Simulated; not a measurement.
All numbers below come from DFT PBE, scalar-relativistic, plane waves, PAW. All cells share a 420 eV cutoff and Γ-centred k meshes spaced at most about 0.3 Å⁻¹ (about 0.25 or finer for metals, 2π included). No spin polarisation.

These are static total energies at zero pressure.

Question: Which of these relaxed structures of Cs₃InO₂ is the lowest in energy?
A.

```cif
data_structure
_symmetry_space_group_name_H-M 'P4mm'
_symmetry_Int_Tables_number 99
_cell_length_a 5.5773
_cell_length_b 5.5773
_cell_length_c 6.8880
_cell_angle_alpha 90.000
_cell_angle_beta 90.000
_cell_angle_gamma 90.000
_cell_volume 214.26
loop_
_atom_site_label
_atom_site_type_symbol
_atom_site_symmetry_multiplicity
_atom_site_Wyckoff_symbol
_atom_site_fract_x
_atom_site_fract_y
_atom_site_fract_z
_atom_site_occupancy
Cs1 Cs 1 b 0.50000 0.50000 0.14608 1
Cs2 Cs 2 c 0.00000 0.50000 0.67918 1
In1 In 1 a 0.00000 0.00000 0.22637 1
O1 O 1 b 0.50000 0.50000 0.51632 1
O2 O 1 a 0.00000 0.00000 0.93750 1
```

B.

```cif
data_structure
_symmetry_space_group_name_H-M 'Amm2'
_symmetry_Int_Tables_number 38
_cell_length_a 3.7478
_cell_length_b 10.6580
_cell_length_c 11.0606
_cell_angle_alpha 90.000
_cell_angle_beta 90.000
_cell_angle_gamma 90.000
_cell_volume 441.81
loop_
_atom_site_label
_atom_site_type_symbol
_atom_site_symmetry_multiplicity
_atom_site_Wyckoff_symbol
_atom_site_fract_x
_atom_site_fract_y
_atom_site_fract_z
_atom_site_occupancy
Cs1 Cs 2 b 0.50000 0.50000 0.30789 1
Cs2 Cs 4 d 0.00000 0.33291 0.97723 1
In1 In 2 b 0.50000 0.50000 0.64332 1
O1 O 2 a 0.00000 0.50000 0.52921 1
O2 O 2 b 0.50000 0.50000 0.06512 1
```

C.

```cif
data_structure
_symmetry_space_group_name_H-M 'P6/mmm'
_symmetry_Int_Tables_number 191
_cell_length_a 7.7353
_cell_length_b 7.7353
_cell_length_c 3.9662
_cell_angle_alpha 90.000
_cell_angle_beta 90.000
_cell_angle_gamma 120.000
_cell_volume 205.52
loop_
_atom_site_label
_atom_site_type_symbol
_atom_site_symmetry_multiplicity
_atom_site_Wyckoff_symbol
_atom_site_fract_x
_atom_site_fract_y
_atom_site_fract_z
_atom_site_occupancy
Cs1 Cs 3 g 0.00000 0.50000 0.50000 1
In1 In 1 a 0.00000 0.00000 0.00000 1
O1 O 2 c 0.66667 0.33333 0.00000 1
```

Answer: B. The next of these, A, lies 35 meV/atom higher. Forms: B Amm2; A P4mm; C P6/mmm. Counting O atoms around Cs and In (those within 1.25 times the shortest such distance or 1.15 times the sum of covalent radii; a plus sign parts nearer from farther groups; the shortest distance is added where it is long for a bond; a slash parts the counts of unlike sites): B has Cs 2/1+2, In 2; A has Cs 1/2+2, In 1; C has Cs 4, In 6 from 4.5 Å. All come from invented guesses. The lowest form computed isn't among them: it has space group Pm (No. 6), 35.3 Å³/atom and lies 73 meV/atom below the best shown.

A magnetic state wasn't ruled out in cells without spin, among them P6/mmm. Cells relaxed within their symmetry can be saddle points. Some candidate types were left out of the draw beforehand, so a known form may be missing.
